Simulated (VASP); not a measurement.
A run of VASP 6.6.1:

The input INCAR:

```
SYSTEM = BeTe
  PREC = Accurate
  ENCUT = 520
  EDIFF = 1E-7
  ISMEAR = 0
  SIGMA = 0.02
  LREAL = .False.
  LASPH = .True.
  NELM = 100
  ALGO = Fast
  ISIF = 2
  LWAVE = .False.
  LCHARG = .True.
  GGA = CA
  LELF = .True.
  LVHAR = .True.
  NBANDS = 16
```

KPOINTS

```
regular mesh
0
Gamma
  8 6 8
  0 0 0
```

POSCAR

```
BeTe
1.0
    3.9416705380      0.0000000000      0.0000000000
    0.0000000000      5.5743639333      0.0000000000
    0.0000000000      0.0000000000      3.9205255053
Be Te
2 2
Direct
    0.0000000000     -0.0003631261      0.0000000000
    0.5000000000      0.4996368739      0.5000000000
    0.0000000000      0.2503631261      0.5000000000
    0.5000000000      0.7503631261      0.0000000000
```

Potentials or basis: VASP PAW LDA potentials, release 64 (Be, Te).

Command:

```console
$ cat potpaw_LDA.64/Be/POTCAR potpaw_LDA.64/Te/POTCAR > POTCAR
$ mpirun -np 1 vasp_std > vasp.out
```

Hardware: 1 thread of AMD EPYC 7R13 Processor (Zen 3), on a shared host.

**Question.** How long does it take, and how much memory?

**Answer.** Run time: 110 s on 1 thread of AMD EPYC 7R13 Processor (Zen 3), with other jobs on the host, peak memory 0.22 GiB. Counts: scf iterations 16, k points 100.
